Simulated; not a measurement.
An input:

```yaml
crystal:
  lattice:
    - [0.0, 2.7672963881, 2.7672963881]
    - [2.7672963881, 0.0, 2.7672963881]
    - [2.7672963881, 2.7672963881, 0.0]
  atoms:
    - { symbol: Mn, position: [0.125, 0.125, 0.125], spin: 3.544 }
    - { symbol: Mn, position: [0.875, 0.875, 0.875], spin: -3.544 }
hamiltonian:
  xc: r2scan
  pseudopotentials:
    kind: paw
    paw:
      Mn: "pseudopotentials/Mn.paw"
basis:
  ecutwfc: 500
  fft_grid_basis: typed
kpoints:
  mp_grid: { grid: [11, 11, 11], shift: [0, 0, 0] }
magnetization:
  spin_polarized: true
scf:
  occupations: { method: fermi_dirac, width: 0.05 }
  lower_state_search: "off"
output:
  stress: true
```

Terminal output

```
Engine: dft, x86_64-unknown-linux-gnu
Pseudopotentials: kind: paw
Pseudopotential: Mn, paw, valence charge 15, recommended cutoff 500 eV (meta_gga) 
Functional definition: r2SCAN
  parameter k0 = 0.174
  parameter k1 = 0.065
  parameter a1 = 4.9479
  exchange = r2scan_x(k0 = k0, k1 = k1, a1 = a1)
  correlation = r2scan_c
Crystal: 2 atoms, lattice volume = 42.384 Å³
Basis set: ecut = 500 eV, 1067 PW (Γ), exchange–correlation on 120×120×120 points (64 copies of the dense FFT grid, shifted against one another)
Bands: 23, of which v1, the nominal top of the filled ones, is band 15 counted from 1 (14 counted from 0)
Symmetry: 24 space group operations
Space group: F-43m (ITA 216), of the structure as read, at distance tolerance 3.5e-5 Å
Magnetic group: BNS 227.130 (UNI 1632), of the structure as read, at distance tolerance 3.5e-5 Å
k-points: 56 of 1331 (time reversal used)
Non-local potential: Mn, projectors of the file, l = 0: 3, l = 1: 2, l = 2: 3, l = 3: 1
PAW form: soft (Blöchl's): semilocal exchange-correlation on the pseudo side does not see the compensation charge
PAW frozen core: Mn, regenerated for the run's functional (the file was generated under x = pbe(κ = 0.804, μ = 0.2195149727645171), c = pbe(β = 0.06672455060314922))
PAW one-centre angular grid: Mn, 590 points (default); XC on 160 Gauss nodes
Initial density: superposition of atomic densities (chi_scale 0.1, normalization cell)
Starting moments: Σ|m| = 7.088 μB on 2 of 2 sites
Starting magnetic order: antiferromagnet; an inversion exchanges its spin sublattices: spin-degenerate at every k-point
Initial wavefunctions: pseudopotential atomic-orbital guess
Functional: x = r2scan, c = r2scan; τ floored in thin density (d = 2e-4 eV/Å³)
iter 1 solved again at ethr=1.33e-3 eV; its pass at ethr=3.10e-3 eV (dr2=3.98e-1 eV) is discarded
SCF iter   1: F=-7805.275245 eV  HF=-7805.162917 eV  |F-HF|=1.12e-1  |Δ(HF+E_count)|=         —  Δρ=2.79e-2 (↑2.79e-2 ↓2.79e-2)  dr2=4.00e-1  dr2_τ=1.23e-2  dr2_m=2.13e-1  M=0.000 μB ∫|m|=7.361 μB  β_m=0.30  ethr=1.33e-3  ⟨swp⟩=1.0  Hψ=14324  notcnv=0
Mixer restart at iter 1: flushing history
spin=Collinear: Kerker preconditioning applied to the charge; magnetization (m = ρ↑ − ρ↓) channel mixes plain (no charge-response kernel on spin).
spin-set hold released at iteration 1 (the charge has settled, or the pull on large starting moments outlasts its swing): the magnetisation degrees of freedom join the quasi-Newton model from the next iteration; the mixer history was flushed
SCF iter   2: F=-7805.392346 eV  HF=-7805.308019 eV  |F-HF|=8.43e-2  |Δ(HF+E_count)|=   1.45e-1  Δρ=2.13e-2 (↑2.13e-2 ↓2.13e-2)  dr2=2.03e-1  dr2_τ=3.21e-3  dr2_m=1.31e-1  M=0.000 μB ∫|m|=7.441 μB  β_m=0.30  ethr=1.33e-3  ⟨swp⟩=2.2  Hψ=4296  notcnv=0  κ⁻¹=1.0e0(r=1)
SCF iter   3: F=-7805.470889 eV  HF=-7805.448947 eV  |F-HF|=2.19e-2  |Δ(HF+E_count)|=   1.41e-1  Δρ=9.26e-3 (↑9.26e-3 ↓9.26e-3)  dr2=3.87e-2  dr2_τ=9.76e-4  dr2_m=2.20e-2  M=-0.000 μB ∫|m|=7.622 μB  β_m=0.30  ethr=6.76e-4  ⟨swp⟩=3.0  Hψ=4976  notcnv=0  κ⁻¹=3.6e-2(r=2)
SCF iter   4: F=-7805.481909 eV  HF=-7805.475829 eV  |F-HF|=6.08e-3  |Δ(HF+E_count)|=   2.69e-2  Δρ=3.81e-3 (↑3.81e-3 ↓3.81e-3)  dr2=8.15e-3  dr2_τ=2.59e-4  dr2_m=3.48e-3  M=0.000 μB ∫|m|=7.728 μB  β_m=0.30  ethr=1.29e-4  ⟨swp⟩=2.1  Hψ=4894  notcnv=0  defer=38  κ⁻¹=1.9e-2(r=3)
SCF iter   5: F=-7805.483500 eV  HF=-7805.480790 eV  |F-HF|=2.71e-3  |Δ(HF+E_count)|=   4.96e-3  Δρ=1.32e-3 (↑1.32e-3 ↓1.32e-3)  dr2=1.36e-3  dr2_τ=3.92e-5  dr2_m=5.95e-5  M=-0.000 μB ∫|m|=7.800 μB  β_m=0.30  ethr=2.72e-5  ⟨swp⟩=2.0  Hψ=4868  notcnv=0  defer=74  κ⁻¹=5.7e-4(r=4)
SCF iter   6: F=-7805.484112 eV  HF=-7805.483367 eV  |F-HF|=7.45e-4  |Δ(HF+E_count)|=   2.58e-3  Δρ=5.95e-4 (↑5.94e-4 ↓5.95e-4)  dr2=4.05e-4  dr2_τ=4.27e-6  dr2_m=1.37e-5  M=0.000 μB ∫|m|=7.798 μB  β_m=0.30  ethr=4.54e-6  ⟨swp⟩=2.0  Hψ=5142  notcnv=0  defer=100  κ⁻¹=2.1e-4(r=5)
SCF iter   7: F=-7805.484338 eV  HF=-7805.483781 eV  |F-HF|=5.57e-4  |Δ(HF+E_count)|=   4.14e-4  Δρ=4.15e-4 (↑4.15e-4 ↓4.15e-4)  dr2=1.24e-4  dr2_τ=3.55e-6  dr2_m=4.20e-6  M=-0.000 μB ∫|m|=7.799 μB  β_m=0.30  ethr=1.35e-6  ⟨swp⟩=3.0  Hψ=5476  notcnv=0  defer=100  κ⁻¹=1.6e-5(r=6)
SCF iter   8: F=-7805.484446 eV  HF=-7805.484399 eV  |F-HF|=4.70e-5  |Δ(HF+E_count)|=   6.17e-4  Δρ=2.13e-4 (↑2.13e-4 ↓2.12e-4)  dr2=5.42e-5  dr2_τ=6.77e-7  dr2_m=3.75e-6  M=0.000 μB ∫|m|=7.798 μB  β_m=0.30  ethr=4.14e-7  ⟨swp⟩=2.0  Hψ=5388  notcnv=0  defer=102  κ⁻¹=3.4e-6(r=7)
SCF iter   9: F=-7805.484454 eV  HF=-7805.484455 eV  |F-HF|=7.35e-7  |Δ(HF+E_count)|=   5.59e-5  Δρ=1.31e-4 (↑1.30e-4 ↓1.31e-4)  dr2=2.33e-5  dr2_τ=2.18e-7  dr2_m=2.64e-6  M=-0.000 μB ∫|m|=7.797 μB  β_m=0.30  ethr=1.81e-7  ⟨swp⟩=2.0  Hψ=3252  notcnv=0  defer=102  κ⁻¹=2.7e-6(r=8)
SCF iter  10: F=-7805.484469 eV  HF=-7805.484470 eV  |F-HF|=1.54e-6  |Δ(HF+E_count)|=   1.57e-5  Δρ=8.95e-5 (↑8.95e-5 ↓8.78e-5)  dr2=7.19e-6  dr2_τ=3.01e-8  dr2_m=4.48e-7  M=0.000 μB ∫|m|=7.797 μB  β_m=0.30  ethr=7.76e-8  ⟨swp⟩=2.0  Hψ=3678  notcnv=0  defer=102  κ⁻¹=1.9e-7(r=8)
SCF iter  11: F=-7805.484469 eV  HF=-7805.484471 eV  |F-HF|=1.73e-6  |Δ(HF+E_count)|=   5.65e-7  Δρ=4.81e-5 (↑4.73e-5 ↓4.81e-5)  dr2=2.03e-6  dr2_τ=9.50e-9  dr2_m=1.33e-7  M=-0.000 μB ∫|m|=7.797 μB  β_m=0.30  ethr=2.40e-8  ⟨swp⟩=1.0  Hψ=2498  notcnv=0  defer=102  κ⁻¹=1.0e-6(r=8)
SCF iter  12: F=-7805.484469 eV  HF=-7805.484469 eV  |F-HF|=7.80e-8  |Δ(HF+E_count)|=   1.44e-6  Δρ=1.13e-5 (↑1.13e-5 ↓9.86e-6)  dr2=7.84e-8  dr2_τ=6.26e-10  dr2_m=1.63e-8  M=0.000 μB ∫|m|=7.797 μB  β_m=0.30  ethr=3.33e-10  ⟨swp⟩=3.0  Hψ=8867  notcnv=0  κ⁻¹=1.8e-6(r=8)
SCF iter  13: F=-7805.484469 eV  HF=-7805.484469 eV  |F-HF|=2.56e-8  |Δ(HF+E_count)|=   6.96e-8  Δρ=4.58e-6 (↑4.51e-6 ↓4.58e-6)  dr2=5.13e-9  dr2_τ=2.25e-10  dr2_m=3.75e-9  M=-0.000 μB ∫|m|=7.797 μB  ethr=2.61e-10  ⟨swp⟩=3.9  Hψ=7315  notcnv=0
SCF 1 converged in 13 iterations: F = -7805.484469 eV  dr2 = 5.13e-9
this state was not tested for a lower state beside it, because the mixer in use, unlike msr1, does not test its closes by its own steps (another_mixer; see scf.mixing.algorithm and scf.lower_state_search)
SCF converged after 13 iterations
Magnetization: -0.0000 μB (15.0000 up, 15.0000 down)
Absolute magnetization: 7.7968 μB (∫|ρ↑−ρ↓|, with the PAW one-centre terms)
Spin contamination: 3.5245 ħ² per cell (⟨S²⟩ above its minimum at these occupations)
Per-site moments (μB) at R_I (Å): [(3.544695840248293, 0.9885764509069027), (-3.5446961297873383, 0.9885764509069027)]
Free energy (F): -7805.484469 eV
Harris-Foulkes:  -7805.484469 eV  (|F-HF|=2.56e-8)
Internal energy: -7805.475065 eV  (E = F + TS)
E sigma→0 (E₀):  -7805.479767 eV
Entropy (-TS):   -0.009404 eV (-4.702 meV/atom)
Fermi energy:    9.404826 eV
--- Per-component energies (eV) ---
  E_band       = -701.858452
  E_kinetic    = 599.753951
  E_local      = -4948.953716  (includes V_loc(G=0)·N_el)
  E_nonlocal   = 497.510734
  E_hartree    = 2041.359199
  E_xc         = -214.706652
  E_vxc        = -317.423999  (∫ρ·V_xc dr)
  E_paw        = -2626.470478  (= ΣΔE_a)
  E_vpaw       = -638.217050  (= ΣTr[D̂ρ^β])
  E_aug_tail   = -0.000009  (compensation charges beyond the density's cutoff)
  E_vtau       = 22.753837  (kinetic-family band-sum trace: ∫τ·v_τ [+ j·A + Jᵃ·Aᵃ] dr)
  E_ewald      = -3153.402008
  E_core_change = -0.566086  (= ΣΔE_core)
  E_smearing   = -0.009404  (= −TS)
  E_closure    = -0.000000  (closes the sum)
  Σ components = -7805.484469   (vs F -7805.484469, Δ=0.00e0)
--- Stress (GPa, compression-positive) ---
        0.019374       0.000000       0.000000
        0.000000       0.019374      -0.000000
        0.000000      -0.000000       0.019374
  P = ⅓ Tr σ = 0.0194 GPa (0.194 kbar)
```

Launched by

```sh
dft run input.yaml --threads 1 --pin off --max-ram 3584MiB --backend cpu --events-out ev --progress --plain --runs-dir out
```

On 1 thread of Intel(R) Xeon(R) Platinum 8259CL CPU @ 2.50GHz (Skylake/Cascade Lake) (shared host) this took about 33 s of wall time and 33 s of CPU time.
